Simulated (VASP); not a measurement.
VASP 6.6.1 run: Na$_{2}$S

INCAR

```
GGA = PE
LWAVE = .FALSE.
ISIF = 2
EDIFF = 1E-8
NSW = 0
LREAL = .FALSE.
SIGMA = 0.02
ISMEAR = -1
LASPH = .TRUE.
IBRION = -1
PREC = Low
NELM = 120
LCHARG = .FALSE.
ENCUT = 520
NBANDS = 17
```

KPOINTS

```
KPOINTS created by Atomic Simulation Environment
0
Gamma
12 12 12
0 0 0
```

POSCAR

```
S  Na
 1.0000000000000000
     0.0000000000000000    3.2554324508155394    3.2554324508155394
     3.2554324508155394   -0.0000000000000000    3.2554324508155394
     3.2554324508155394    3.2554324508155394   -0.0000000000000000
 S   Na
   1   2
Cartesian
 -0.0000000000000000  0.0000000000000000  0.0000000000000000
  1.6277162254077697  1.6277162254077697  1.6277162254077697
  4.8831486762233096  4.8831486762233087  4.8831486762233087
```

The recommended PBE PAW datasets give the neutral cell 20 valence electrons.

Command

```
mpirun -np 1 vasp_std
```

OSZICAR

```
N       E                     dE             d eps       ncg     rms          rms(c)
DAV:   1     0.149664426459E+03    0.14966E+03   -0.10352E+04  2448   0.123E+03
DAV:   2     0.575657392418E+00   -0.14909E+03   -0.14468E+03  2602   0.323E+02
DAV:   3    -0.106074688792E+02   -0.11183E+02   -0.11114E+02  3037   0.883E+01
DAV:   4    -0.108143399030E+02   -0.20687E+00   -0.20660E+00  3036   0.127E+01
DAV:   5    -0.108183010518E+02   -0.39611E-02   -0.39605E-02  3192   0.177E+00    0.372E+00
DAV:   6    -0.100165483484E+02    0.80175E+00   -0.15932E+00  3390   0.552E+00    0.295E+00
DAV:   7    -0.996366684601E+01    0.52882E-01   -0.24315E-01  2994   0.207E+00    0.196E+00
DAV:   8    -0.997331117875E+01   -0.96443E-02   -0.20113E-02  2595   0.114E+00    0.624E-01
DAV:   9    -0.997340995310E+01   -0.98774E-04   -0.45817E-04  3308   0.128E-01    0.689E-01
DAV:  10    -0.997529610915E+01   -0.18862E-02   -0.24842E-03  2538   0.357E-01    0.818E-01
DAV:  11    -0.997475913758E+01    0.53697E-03   -0.62977E-04  2755   0.114E-01    0.432E-01
DAV:  12    -0.997462016230E+01    0.13898E-03   -0.14976E-04  2834   0.696E-02    0.293E-01
DAV:  13    -0.997451110389E+01    0.10906E-03   -0.26066E-04  3040   0.552E-02    0.110E-01
DAV:  14    -0.997451137708E+01   -0.27319E-06   -0.74988E-06  2745   0.157E-02    0.718E-02
DAV:  15    -0.997450654871E+01    0.48284E-05   -0.90625E-06  3221   0.108E-02    0.369E-02
DAV:  16    -0.997450595048E+01    0.59824E-06   -0.12358E-06  2978   0.437E-03    0.203E-02
DAV:  17    -0.997450572634E+01    0.22414E-06   -0.12970E-06  3078   0.389E-03    0.507E-03
DAV:  18    -0.997450575180E+01   -0.25459E-07   -0.70674E-08  2799   0.114E-03    0.192E-03
DAV:  19    -0.997450576630E+01   -0.14509E-07   -0.16927E-08  2436   0.453E-04    0.433E-04
DAV:  20    -0.997450576779E+01   -0.14895E-08   -0.16799E-09  1424   0.201E-04
   1 F= -.99745058E+01 E0= -.99745058E+01  d E =-.545377E-11
```

From OUTCAR

```
k-points           NKPTS =     72   k-points in BZ     NKDIM =     72   number of bands    NBANDS=     17

   NELECT =      20.0000    total number of electrons

   dimension x,y,z NGX =    28 NGY =   28 NGZ =   28
   dimension x,y,z NGXF=    28 NGYF=   28 NGZF=   28

  energy-cutoff  :      520.00
  volume of cell :       69.00
      direct lattice vectors                 reciprocal lattice vectors
     0.000000000  3.255432451  3.255432451    -0.153589426  0.153589426  0.153589426
     3.255432451  0.000000000  3.255432451     0.153589426 -0.153589426  0.153589426
     3.255432451  3.255432451  0.000000000     0.153589426  0.153589426 -0.153589426

 k-points in reciprocal lattice and weights: KPOINTS created by Atomic Simulation Env
   0.00000000  0.00000000  0.00000000       0.001
   0.08333333  0.00000000  0.00000000       0.005
   0.16666667  0.00000000  0.00000000       0.005
   0.25000000  0.00000000  0.00000000       0.005
   0.33333333  0.00000000  0.00000000       0.005
   0.41666667  0.00000000  0.00000000       0.005
   0.50000000  0.00000000  0.00000000       0.002
   0.08333333  0.08333333  0.00000000       0.003
   ...

 E-fermi :   0.6929

 k-point     1 :       0.0000    0.0000    0.0000
  band No.  band energies     occupation
      1     -21.9659      2.00000
      2     -21.9648      2.00000
      3     -21.9648      2.00000
      4     -21.9099      2.00000
      5     -21.9087      2.00000
      6     -21.9087      2.00000
      7      -9.9127      2.00000
      8       0.2481      2.00000
      9       0.2481      2.00000
     10       0.2483      2.00000
     11       2.7793      0.00000
     12       8.0363      0.00000
     13       8.0363      0.00000
     14       8.0378      0.00000
     15       9.6371      0.00000
     16       9.6371      0.00000
     17      11.5453      0.00000

 k-point     2 :       0.0833    0.0000    0.0000
  band No.  band energies     occupation
      1     -21.9651      2.00000
      2     -21.9641      2.00000
      3     -21.9639      2.00000
      4     -21.9110      2.00000
      5     -21.9102      2.00000
      6     -21.9098      2.00000
      7      -9.8963      2.00000
      8       0.0621      2.00000
      9       0.2387      2.00000
     10       0.2389      2.00000
     11       3.0136      0.00000
     12       7.9313      0.00000
     13       8.0894      0.00000
     14       8.0909      0.00000
     15       9.4148      0.00000
     16       9.4152      0.00000
     17      11.3137      0.00000

 k-point     3 :       0.1667    0.0000    0.0000
  band No.  band energies     occupation
      1     -21.9628      2.00000
      2     -21.9620      2.00000
      3     -21.9613      2.00000
      4     -21.9147      2.00000
      5     -21.9136      2.00000
      6     -21.9127      2.00000
      7      -9.8512      2.00000
      8      -0.3410      2.00000
      9       0.2135      2.00000
     10       0.2136      2.00000
     11       3.5474      0.00000
     12       7.6701      0.00000
     13       8.1328      0.00000
     14       8.1348      0.00000
     15       9.1892      0.00000
     16       9.1897      0.00000
     17      10.9005      0.00000

 ...

  Total        0.3380836      0.3380836      0.3380836      0.0000000      0.0000000      0.0000000
  in kB        7.8501630      7.8501630      7.8501630      0.0000000      0.0000000      0.0000000
  external PRESSURE =       7.8501630 kB  Pullay stress =       0.0000000 kB

 POSITION                                       TOTAL-FORCE (eV/Angst)
 -----------------------------------------------------------------------------------
      0.00000      0.00000      0.00000        -0.000000     -0.000000     -0.000000
      1.62772      1.62772      1.62772        -0.000000     -0.000000     -0.000000
      4.88315      4.88315      4.88315         0.000000      0.000000      0.000000
 -----------------------------------------------------------------------------------
    total drift:                                0.000000      0.000000      0.000000

  FREE ENERGIE OF THE ION-ELECTRON SYSTEM (eV)
  ---------------------------------------------------
  free  energy   TOTEN  =        -9.9745057678 eV

  energy  without entropy=       -9.9745057678  energy(sigma->0) =       -9.97450577
```

It converged. Results: gap between bands v and c on the k mesh 2.53 eV; least direct gap on the k mesh 2.53 eV; pressure 0.8 GPa. Band v is the last that the valence electrons fill when counted band by band, and c is the next.

On sound settings PBE gives a gap of 2.53 eV on its mesh and a pressure of 0.8 GPa for the intended cell.

The run took about 55 s on one core of a shared host (Intel Xeon Platinum 8488C) and held 0.17 GiB at most.
